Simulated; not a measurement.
**Si3N4 with oxygen replacing N: Gradients around a point defect**

Defect: oxygen replacing N, cell charge +1, 42 atoms; a supercell of Si3N4 (space group P6_3) built from a structure deposited in the COD, with the ions relaxed around the defect (PBE).

```
Si O N
1.0
     7.59500    0.00000    0.00000
    -3.79750    6.57746    0.00000
     0.00000    0.00000    8.70690
Si O N
18 1 23
Direct
  0.75526 0.16704 0.10853
  0.76567 0.17387 0.44258
  0.76570 0.17390 0.77449
  0.59569 0.76698 0.27522
  0.59434 0.76746 0.60855
  0.59567 0.76698 0.94188
  0.82811 0.59696 0.10855
  0.82624 0.59339 0.44202
  0.82626 0.59340 0.77508
  0.23225 0.82738 0.27539
  0.23192 0.82587 0.60856
  0.23226 0.82738 0.94173
  0.40709 0.23282 0.10854
  0.40417 0.23122 0.44252
  0.40417 0.23123 0.77455
  0.17915 0.41041 0.28090
  0.17327 0.40754 0.60853
  0.17915 0.41041 0.93615
  0.03056 0.33077 0.10852
  0.02809 0.33168 0.44088
  0.02810 0.33170 0.77617
  0.70550 0.03079 0.27448
  0.70061 0.02982 0.60854
  0.70555 0.03080 0.94259
  0.66998 0.69884 0.10854
  0.66994 0.69923 0.44164
  0.66991 0.69919 0.77547
  0.97123 0.66822 0.27481
  0.97011 0.66898 0.60856
  0.97124 0.66824 0.94230
  0.30414 0.97168 0.10856
  0.30096 0.97010 0.44173
  0.30102 0.97010 0.77538
  0.32524 0.29722 0.27385
  0.32630 0.29855 0.60853
  0.32522 0.29719 0.94322
  0.33382 0.66727 0.94454
  0.33383 0.66728 0.27257
  0.33371 0.66694 0.60856
  0.66932 0.33546 0.10853
  0.66461 0.33286 0.44067
  0.66462 0.33287 0.77642
```

Atom numbers follow the list; atoms alike are taken as one site, whose name carries the number of the first.

The defect sits at fractional position (0.0306, 0.3308, 0.1085).

Level of theory: DFT, r2SCAN, plane waves and PAW, scalar-relativistic, 500 eV cutoff, Γ-centred 3×3×2 k-points, Fermi–Dirac smearing 0.01 eV, cell charge +1.

V_zz is the principal component of the electric field gradient with the largest magnitude, η = (V_xx − V_yy)/V_zz and C_Q = eQV_zz/h.

Moments used: Q(17O) = -25.58 mb; Q(14N) = 20.44 mb. A dash for C_Q marks nuclei without such a moment.

Question: What gradients do the nuclei at and around the defect feel?

Answer: The run is not spin-polarised.

```
site  atoms alike  distance (Å)  V_zz (10²¹ V/m²)     η  C_Q (MHz)
   O            1          0.00            -10.86  0.02       6.72
Si18            1          1.79              6.43  0.24          –
Si16            1          1.79              6.43  0.24          –
 Si1            1          1.82              7.90  0.01          –
 N40            1          2.76             -5.26  0.16      -2.60
 N36            1          2.78             -4.99  0.04      -2.46
 N34            1          2.78             -4.99  0.04      -2.46
 N24            1          2.78             -4.76  0.13      -2.35
 N22            1          2.78             -4.76  0.13      -2.35
 N37            1          2.83             -4.94  0.14      -2.44
 N38            1          2.83             -4.94  0.14      -2.44
 N21            1          2.89             -5.28  0.17      -2.61
 N29            1          5.19             -4.85  0.08      -2.40
 Si5            1          5.84              1.04  0.26          –
```

The nearest sites are listed, then the nearest (where missing) and the farthest of each element: 14 of 42 sites, with |V_zz| up to 5.28 on the others.

In the pure host the sites of N and Si aren't cubic and carry a gradient already, which isn't given here, so their values aren't the defect's effect alone.

The impurity has 3 Si at 1.79–1.82 Å.

The defect repeats with the cell of 42 atoms, so it feels its images. N29 and Si5 lie about as near to a second image as to the first, so V_zz and η there (zeros too) aren't those beside a lone defect. A uniform background compensates the cell's charge.

Time and hardware: the run behind this (42 atoms in its input) took 3.2 min on one thread of Arm Neoverse V2. Command: `dft run input.yaml --threads 1 --pin off --max-ram 3072MiB --backend cpu --events-out ev --progress --plain --runs-dir out`. The machine was shared with other jobs. The program was a development build.
